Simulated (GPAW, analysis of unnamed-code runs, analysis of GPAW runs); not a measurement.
# Reproducing a measured charge-transition level: Cd vacancy in CdTe (GPAW), part 2 of 4

Subject: Cd vacancy in CdTe. Wanted: its charge-transition level, in one set-up (PBE, plane waves 500 eV, 32-site cell, PBE lattice, k: the single point 1/4 1/4 1/4 then 2x2x2 shifted, dielectric constants 7.1 and 10.2 (handbook)). The model is a cell of 32 host atoms with 1 Cd taken out. The level is the Fermi energy at which two charge states have equal formation energy, after a correction for the images of the charge. A local or semilocal functional is the cheapest first rung.

GPAW 26.7.0; PBE, plane waves 500 eV, 32-site cell, PBE lattice, k: the single point 1/4 1/4 1/4 then 2x2x2 shifted, dielectric constants 7.1 and 10.2 (handbook).

So far: Set-up; Relaxation, charge −1.

## (2) Relaxation, charge −1 (continued)

Level of this step: GPAW plane-wave PAW DFT, PBE; relaxation of all atoms of a defect supercell (GPAW).

Step by step:

| step | energy less that of the first step (eV) |
| --- | --- |
| 0 | 0.0000 |
| 1 | -0.1905 |
| 2 | -0.8356 |
| 3 | -0.8625 |
| 4 | -0.8775 |
| 5 | -0.9031 |
| 6 | -0.9236 |
| 7 | -0.9347 |
| 8 | -0.9395 |
| 9 | -0.9465 |
| 10 | -0.9583 |
| 11 | -0.9701 |
| 12 | -0.9760 |
| 13 | -0.9780 |
| 14 | -0.9790 |
| 15 | -0.9806 |
| 16 | -0.9825 |
| 17 | -0.9837 |
| 18 | -0.9842 |
| 19 | -0.9844 |
| 20 | -0.9847 |
| 21 | -0.9850 |

The atoms that moved most (Å):

| atom | dx | dy | dz | length |
| --- | --- | --- | --- | --- |
| Te18 | -0.167 | 0.111 | -0.025 | 0.202 |
| Te22 | 0.176 | -0.084 | -0.014 | 0.195 |
| Cd7 | -0.163 | -0.072 | -0.010 | 0.178 |
| Cd1 | 0.030 | 0.079 | -0.151 | 0.173 |
| Cd6 | -0.098 | 0.122 | -0.029 | 0.159 |
| Te21 | 0.080 | 0.020 | 0.133 | 0.156 |
| Te27 | -0.063 | -0.137 | 0.031 | 0.154 |
| Cd9 | 0.038 | -0.148 | 0.010 | 0.154 |

The relaxed structure:

```xyz
31
Lattice="-6.5990 6.5990 -6.5990 6.5990 6.5990 6.5990 6.5990 -6.5990 -6.5990" Properties=species:S:1:pos:R:3 pbc="T T T"
Cd    0.0531    0.0639   -0.0548
Cd    6.6453   -3.1924   -3.3239
Cd    6.5518    0.0661    0.0985
Cd    6.5661    3.2439    3.2650
Cd    3.3031   -3.2909   -6.5957
Cd    3.2399    0.0632   -3.2578
Cd    3.2297    6.5596    3.2714
Cd   -0.0567   -0.0385   -6.6725
Cd    0.0470    3.2438   -3.2529
Cd    0.0638    6.5584    0.0843
Cd    6.5693    3.4078   -3.2451
Cd   -3.3005    3.3038   -6.5938
Cd   -3.2046    6.6726   -3.3360
Cd    3.3095    3.2944   -6.5950
Cd    3.3970    6.5545   -3.2570
Te    4.9765   -4.9251   -4.9381
Te    4.9455   -1.6100   -1.6327
Te    4.8519    1.7839    1.5569
Te    4.9610    4.9624    4.9474
Te    1.6374   -1.6313   -4.9467
Te    1.7489    1.7598   -1.5555
Te    1.7602    4.8517    1.5609
Te    8.2293    1.6604   -1.6413
Te   -1.6519    1.6406   -4.9388
Te   -1.6246    4.9644   -1.6409
Te    4.9732    1.6645   -4.9237
Te    4.8408    4.8458   -1.5365
Te   -4.9326    4.9893   -4.9407
Te    1.6464    1.6594   -8.2586
Te    1.6596    4.9579   -4.9303
Te    1.6608    8.2325   -1.6512
```

Neighbours of the ideal centre at the end:

| atom | distance (Å) |
| --- | --- |
| Te27 | 2.670 |
| Te18 | 2.670 |
| Te21 | 2.682 |
| Te22 | 2.686 |
| Cd1 | 4.584 |
| Cd3 | 4.587 |
| Cd13 | 4.589 |
| Cd6 | 4.592 |
| Cd10 | 4.593 |
| Cd8 | 4.600 |
| Cd9 | 4.600 |
| Cd15 | 4.606 |
| Cd11 | 4.608 |
| Cd2 | 4.618 |
| Cd4 | 4.619 |
| Cd7 | 4.619 |

Numbers from this step:

```yaml
total_moment: 1.0000 μB
```

First to last step the energy falls by 0.985 eV; the largest move, 0.20 Å, is that of Te18. Judged within 0.08 Å, the space group went from P1 to I-43m.

## (3) Single point, charge −1

The relaxed structure is kept, and the final numbers are taken at the final level and k-points.

This step: GPAW plane-wave PAW DFT, PBE; single point of a defect supercell.

File run.py:

```python
import numpy as np
from ase.io import read, write
from ase.parallel import parprint, world
from gpaw import GPAW, PW

atoms = read('POSCAR')
magmoms = np.zeros(len(atoms))
magmoms[[17, 26, 21, 20]] = 1 / 4
atoms.set_initial_magnetic_moments(magmoms)
calc = GPAW(mode=PW(500),
            xc='PBE',
            kpts={'size': (2, 2, 2), 'gamma': False},
            charge=-1,
            occupations={'name': 'fermi-dirac', 'width': 0.01, 'fixmagmom': True},
            nbands=147,
            convergence={'density': 1e-05, 'bands': 144},
            maxiter=150,
            symmetry={'point_group': False},
            txt='gpaw.txt')
atoms.calc = calc
energy = atoms.get_potential_energy()
forces = atoms.get_forces()
parprint(f'Energy: {energy:.6f} eV, largest force {np.linalg.norm(forces, axis=1).max():.4f} eV/A')
calc.write('gs.gpw')
write('final.xyz', atoms)
parprint('Moments:', atoms.get_magnetic_moments().round(3))
for s in range(calc.get_number_of_spins()):
    parprint('Levels (eV), spin', s, calc.get_eigenvalues(kpt=0, spin=s)[-16:].round(3))
field = calc.get_electrostatic_potential()
if world.rank == 0:
    np.save('potential.npy', field)
field = calc.get_pseudo_density()
if world.rank == 0:
    np.save('density.npy', field)
field = calc.get_pseudo_density(spin=0) - calc.get_pseudo_density(spin=1)
if world.rank == 0:
    np.save('spin.npy', field)
```

File POSCAR:

```
Cd Te
 1.0000000000000000
    -6.5990413770391516    6.5990413770391507   -6.5990413770391507
     6.5990413770391507    6.5990413770391507    6.5990413770391507
     6.5990413770391507   -6.5990413770391516   -6.5990413770391516
 Cd  Te 
  15  16
Direct
  0.0089899587849861  0.0088630267122589  0.0081767558221025
  0.0099635464067206  0.2616240998286679  0.7553521580185154
 -0.0024542913242450  0.5014333803866325  0.4889581335596551
[... 2 atom lines left out ...]
  0.2516317022617373  0.2502750946139737  0.4923234003811770
[... 1 atom line left out ...]
  0.5026521263438841 -0.0072113307495809  0.5012699589230619
  0.4922449655039841  0.2493437600990268  0.2500289209794738
  0.4905283631442209  0.5017541065162435 -0.0015540825423042
[... 2 atom lines left out ...]
  0.7583404541775025  0.2627654443921687  0.0099514931408820
[... 1 atom line left out ...]
  0.7434060191029007  0.7540112708359037  0.5041642770381831
[... 2 atom lines left out ...]
  0.0172012718991212  0.5027877210384579  0.2496642233116620
[... 2 atom lines left out ...]
  0.2511902449600547  0.2658462297424072  0.2503665525948403
  0.2493400027351031  0.5009795409834702  0.0151012259669620
[... 4 atom lines left out ...]
  0.4835743917447282  0.7339395395900800  0.4832009465942589
[... 3 atom lines left out ...]
  0.7488750816436469  0.7495999687487112  0.2509433575855234
```

The run is started by

```
$ OMP_NUM_THREADS=1 mpirun -n 4 gpaw python run.py > stdout
```

What it wrote:

```text
__  _  _
 | _ |_)|_||  |
 |__||  | ||/\| - 26.7.0

Input parameters:
  mode=PW(ecut=500.0),
  charge=-1,
  convergence={'density': 1e-05, 'bands': 144},
  kpts=MonkhorstPack(size=(2, 2, 2), gamma=False),
  maxiter=150,
  nbands=147,
  occupations=Occupations(name='fermi-dirac', width=0.01, fixmagmom=True),
  symmetry=Symmetry(point_group=False),
  xc=XC(name='PBE')

Diagonalizing LCAO Hamiltonian
Converting LCAO to pw mode

                                      Te
                                   Cd

                                         Cd
                              Te
                           Cd
                                Te Te

                      Te             Te
                   Cd  Cd          Cd Cd
                            Te              Te
                         Cd              Cd
              Te              Te Te
                              Cd
                   Te               Te
                Cd               Cd  Cd
                         Te
                      Cd
                           Te  Te
                            Cd

Atoms  # Å, Bohr magnetons
|    | symbol |         x |         y |         z |    initial magnetic moments |
|----|--------|-----------|-----------|-----------|-----------------------------|
|  0 |     Cd |  0.053121 |  0.063854 | -0.054796 | ( 0.0000,  0.0000,  0.0000) |
|  1 |     Cd |  6.645319 | -3.192382 | -3.323882 | ( 0.0000,  0.0000,  0.0000) |
|  2 |     Cd |  6.551831 |  0.066129 |  0.098521 | ( 0.0000,  0.0000,  0.0000) |
|  3 |     Cd |  6.566096 |  3.243904 |  3.265019 | ( 0.0000,  0.0000,  0.0000) |
|  4 |     Cd |  3.303077 | -3.290868 | -6.595741 | ( 0.0000,  0.0000,  0.0000) |
|  5 |     Cd |  3.239910 |  0.063241 | -3.257815 | ( 0.0000,  0.0000,  0.0000) |
|  6 |     Cd |  3.229651 |  6.559556 |  3.271360 | ( 0.0000,  0.0000,  0.0000) |
|  7 |     Cd | -0.056709 | -0.038467 | -6.672511 | ( 0.0000,  0.0000,  0.0000) |
|  8 |     Cd |  0.047036 |  3.243823 | -3.252866 | ( 0.0000,  0.0000,  0.0000) |
|  9 |     Cd |  0.063824 |  6.558369 |  0.084335 | ( 0.0000,  0.0000,  0.0000) |
| 10 |     Cd |  6.569325 |  3.407757 | -3.245123 | ( 0.0000,  0.0000,  0.0000) |
| 11 |     Cd | -3.300511 |  3.303776 | -6.593777 | ( 0.0000,  0.0000,  0.0000) |
| 12 |     Cd | -3.204650 |  6.672650 | -3.335990 | ( 0.0000,  0.0000,  0.0000) |
| 13 |     Cd |  3.309514 |  3.294369 | -6.594968 | ( 0.0000,  0.0000,  0.0000) |
| 14 |     Cd |  3.396985 |  6.554518 | -3.257016 | ( 0.0000,  0.0000,  0.0000) |
| 15 |     Te |  4.976470 | -4.925139 | -4.938109 | ( 0.0000,  0.0000,  0.0000) |
| 16 |     Te |  4.945536 | -1.610022 | -1.632740 | ( 0.0000,  0.0000,  0.0000) |
| 17 |     Te |  4.851950 |  1.783884 |  1.556861 | ( 0.0000,  0.0000,  0.2500) |
| 18 |     Te |  4.961036 |  4.962367 |  4.947416 | ( 0.0000,  0.0000,  0.0000) |
| 19 |     Te |  1.637366 | -1.631343 | -4.946718 | ( 0.0000,  0.0000,  0.0000) |
| 20 |     Te |  1.748895 |  1.759766 | -1.555464 | ( 0.0000,  0.0000,  0.2500) |
| 21 |     Te |  1.760233 |  4.851736 |  1.560926 | ( 0.0000,  0.0000,  0.2500) |
| 22 |     Te |  8.229288 |  1.660352 | -1.641250 | ( 0.0000,  0.0000,  0.0000) |
| 23 |     Te | -1.651881 |  1.640611 | -4.938801 | ( 0.0000,  0.0000,  0.0000) |
| 24 |     Te | -1.624646 |  4.964420 | -1.640933 | ( 0.0000,  0.0000,  0.0000) |
| 25 |     Te |  4.973166 |  1.664492 | -4.923665 | ( 0.0000,  0.0000,  0.0000) |
| 26 |     Te |  4.840833 |  4.845762 | -1.536493 | ( 0.0000,  0.0000,  0.2500) |
| 27 |     Te | -4.932613 |  4.989336 | -4.940699 | ( 0.0000,  0.0000,  0.0000) |
| 28 |     Te |  1.646358 |  1.659436 | -8.258642 | ( 0.0000,  0.0000,  0.0000) |
| 29 |     Te |  1.659600 |  4.957884 | -4.930345 | ( 0.0000,  0.0000,  0.0000) |
| 30 |     Te |  1.660769 |  8.232513 | -1.651202 | ( 0.0000,  0.0000,  0.0000) |

Unit cell  # Å
| periodic |         x |         y |         z |   lengths |     angles |
|----------|-----------|-----------|-----------|-----------|------------|
|      yes | -6.599041 |  6.599041 | -6.599041 | 11.429875 | 109.471221 |
|      yes |  6.599041 |  6.599041 |  6.599041 | 11.429875 | 109.471221 |
|      yes |  6.599041 | -6.599041 | -6.599041 | 11.429875 | 109.471221 |

Number of symmetries: 1
Symmetry operations  # r_c * U_cc + t_c -> r_c
|   | kind |            matrix            |
|---|------|------------------------------|
| 0 |  E   |  1, 0, 0,  0, 1, 0,  0, 0, 1 |

BZ-sampling:
  Number of BZ points: 8
  Number of IBZ points: 4

  Monkhorst-Pack size: [2, 2, 2]
  Monkhorst-Pack shift: [0, 0, 0]

K-points  # in reciprocal-cell coordinates
|   |                                coordinates |     weight |
|---|--------------------------------------------|------------|
| 0 | (  0.25000000,  -0.25000000,  -0.25000000) | 0.25000000 |
| 1 | (  0.25000000,  -0.25000000,   0.25000000) | 0.25000000 |
| 2 | (  0.25000000,   0.25000000,  -0.25000000) | 0.25000000 |
| 3 | (  0.25000000,   0.25000000,   0.25000000) | 0.25000000 |

Plane wave coefficients: 29240
Cutoff: 500.0 eV

Spin-components: 2 (collinear spins)
Bands:           147
Projectors:      170
Spin-degeneracy: 1
Datatype:        complex128

Density:
  Valence electrons: 276.0
  Components: 2
  Grid points: [60 60 60]
[...]
|    p |        |      21.256 |    1.196 |
    |    d |        |       0.000 |    1.238 |

    Using partial waves for Te as LCAO basis

Reference energy: -5239247.709988  # eV

eigensolver:
  PPCG
  Converge bands: 144
  niter=2

density mixing:
  MSR1-Mixer
  Pratt-step length: 0.05
  Maximum mixing coefficient: 0.75
  Old densities: 10
  SVD Regularization: 0.005
  Good broyden scale: 1.0
  Trust region scale: 1.0
  Backstep threshold: 4.0
  History deletion threshold: 6.0
  Fourier metric: weight=20.0, sigma=0.015

occupation numbers:
  Fixed magnetic moment: 1.000
  Fermi-Dirac:
    width: 0.0100  # eV

poisson solver:
  ecut: 4000.0  # eV
  uniform background charge: -1.0  # electrons

xc functional:
  name: PBE with 2 nearest neighbor stencil

convergence criteria:
- Maximum integral of absolute [dens]ity change: 1e-05 electrons / valence electron
- Maximum [total energy] change in last 3 cyles: 0.0005 eV / valence electron
- Maximum integral of absolute [eigenst]ate change: 4e-08 eV^2 / valence electron
maximum number of iterations: 150

SCF iterations
|iter     | |      energy | eigst |  dens |  magmom |
|---------|-|-------------|-------|-------|---------|
|iter:   1| |  -77.856841 | -0.35 |       |  +0.9982|
|iter:   2| |  -77.129301 | -1.66 | -1.22 |  +0.9983|
|iter:   3| |  -74.878268 | -1.18 | -1.27 |  +0.9992|
|iter:   4| |  -74.763725 | -1.63 | -1.57 |  +0.9997|
|iter:   5| |  -74.641607 | -2.09 | -1.87 |  +0.9998|
|iter:   6| |  -74.661185c| -2.55 | -2.13 |  +0.9999|
|iter:   7| |  -74.618227c| -3.05 | -2.18 |  +1.0000|
|iter:   8| |  -74.618783c| -3.56 | -2.78 |  +1.0000|
|iter:   9| |  -74.618266c| -3.91 | -2.92 |  +1.0000|
|iter:  10| |  -74.618249c| -4.13 | -3.35 |  +1.0000|
|iter:  11| |  -74.618260c| -4.27 | -3.66 |  +1.0000|
|iter:  12| |  -74.618259c| -4.33 | -3.89 |  +1.0000|
|iter:  13| |  -74.618261c| -4.42 | -4.18 |  +1.0000|
|iter:  14| |  -74.618264c| -4.52 | -4.56 |  +1.0000|
|iter:  15| |  -74.618263c| -4.58 | -4.91 |  +1.0000|
|iter:  16| |  -74.618263c| -4.57 | -5.15c|  +1.0000|
|iter:  17| |  -74.618263c| -4.73 | -5.54c|  +1.0000|
|iter:  18| |  -74.618263c| -4.73 | -5.83c|  +1.0000|
|iter:  19| |  -74.618263c| -4.82 | -5.90c|  +1.0000|
|iter:  20| |  -74.618263c| -4.93 | -6.32c|  +1.0000|
|iter:  21| |  -74.618263c| -5.02 | -6.53c|  +1.0000|
|iter:  22| |  -74.618263c| -5.14 | -6.85c|  +1.0000|
|iter:  23| |  -74.618263c| -5.28 | -7.09c|  +1.0000|
|iter:  24| |  -74.618263c| -5.41 | -7.47c|  +1.0000|
|iter:  25| |  -74.618263c| -5.54 | -7.56c|  +1.0000|
[...]
|iter:  29| |  -74.618263c| -6.13 | -8.93c|  +1.0000|
|iter:  30| |  -74.618263c| -6.27 | -9.14c|  +1.0000|
|iter:  31| |  -74.618263c| -6.38 | -9.33c|  +1.0000|
|iter:  32| |  -74.618263c| -6.50 | -9.76c|  +1.0000|
|iter:  33| |  -74.618263c| -6.64 | -9.86c|  +1.0000|
|iter:  34| |  -74.618263c| -6.77 |-10.12c|  +1.0000|
|iter:  35| |  -74.618263c| -6.96 |-10.42c|  +1.0000|
|iter:  36| |  -74.618263c| -7.10 |-10.86c|  +1.0000|
|iter:  37| |  -74.618263c| -7.23 |-10.90c|  +1.0000|
|iter:  38| |  -74.618263c| -7.34 |-11.10c|  +1.0000|
|iter:  39| |  -74.618263c| -7.52c|-11.29c|  +1.0000|

Converged in 39 steps
Energy contributions relative to reference atoms: (reference = -5239247.709988)

Energy contributions:
  Kinetic:         255.895330
  Coulomb:        -232.465775
  Zero:              4.210686
  External:          0.000000
  Xc:             -102.253631
  Entropy:          -0.009746
  Spinorbit:         0.000000
  ----------------------------
  Free energy:     -74.623136
  Extrapolated:    -74.618263

dipole moment: (-101.182239, -98.663374, 112.644921)  # |e|*Ang

Total magnetic moment: (0.000000, 0.000000, 1.000000)

Local magnetic moments
|        x |        y |        z |
|----------|----------|----------|
| 0.000000 | 0.000000 | 0.003080 |  # Cd   0
| 0.000000 | 0.000000 | 0.002814 |  # Cd   1
| 0.000000 | 0.000000 | 0.002946 |  # Cd   2
| 0.000000 | 0.000000 | 0.003025 |  # Cd   3
| 0.000000 | 0.000000 | 0.001543 |  # Cd   4
| 0.000000 | 0.000000 | 0.003138 |  # Cd   5
| 0.000000 | 0.000000 | 0.003101 |  # Cd   6
| 0.000000 | 0.000000 | 0.003050 |  # Cd   7
| 0.000000 | 0.000000 | 0.003040 |  # Cd   8
| 0.000000 | 0.000000 | 0.002994 |  # Cd   9
[...]
Fermi levels: 3.708, 2.789
Eigenvalues  # (at kpt = [0.250, -0.250, -0.250])
| band index |      eig [eV] | occ [0-1] |      eig [eV] | occ [0-1] |
|------------|---------------|-----------|---------------|-----------|
|          0 |        -7.805 |     1.000 |        -7.782 |     1.000 |
|        ... |               |           |               |           |
|        131 |         2.240 |     1.000 |         2.268 |     1.000 |
|        132 |         2.244 |     1.000 |         2.271 |     1.000 |
|        133 |         2.297 |     1.000 |         2.325 |     1.000 |
|        134 |         2.389 |     1.000 |         2.435 |     1.000 |
|        135 |         2.396 |     1.000 |         2.444 |     1.000 |
|        136 |         2.428 |     1.000 |         2.521 |     1.000 |
|        137 |         2.697 |     1.000 |         2.770 |     0.871 |
|        138 |         2.701 |     1.000 |         2.781 |     0.698 |
|        139 |         4.859 |     0.000 |         4.883 |     0.000 |
|        140 |         5.354 |     0.000 |         5.370 |     0.000 |
|        141 |         5.359 |     0.000 |         5.374 |     0.000 |
|        142 |         5.382 |     0.000 |         5.397 |     0.000 |
|        143 |         5.464 |     0.000 |         5.476 |     0.000 |
|        144 |         5.659 |     0.000 |         5.661 |     0.000 |
|        145 |         5.822 |     0.000 |         5.835 |     0.000 |
|        146 |         5.899 |     0.000 |         5.923 |     0.000 |

Gap: 2.030 eV
Transition (v -> c):
  (s=1, k=3, n=138, [0.25, 0.25, 0.25]) -> (s=0, k=3, n=139, [0.25, 0.25, 0.25])
No difference between direct/indirect transitions

Forces  # eV/Ang
|        x |        y |        z |
|----------|----------|----------|
[...]
| -0.00141 | -0.01065 |  0.00601 |  # Te  26
| -0.00277 | -0.00717 |  0.00947 |  # Te  27
| -0.00269 | -0.00786 | -0.00342 |  # Te  28
| -0.00902 |  0.01051 | -0.00643 |  # Te  29
| -0.00518 |  0.01004 | -0.00317 |  # Te  30

# Writing to gs.gpw (mode='')
```

Numbers from this step:

* total moment: 1.000 μB

[end of part 2 of 4]

[Logs are printed without paths, hosts, clocks, repeated set-up lines and the standing remarks that a program may print on its own settings, such as how far it seeks lower states.]

[Hosts, paths, dates, database ids (printed as entryN), source tags and the programs' standing remarks are cut or masked in the printed files.]

[For some hosts the program warned that the k-mesh of the response run may be too coarse for force constants and the static dielectric constant; such warnings are not shown here.]
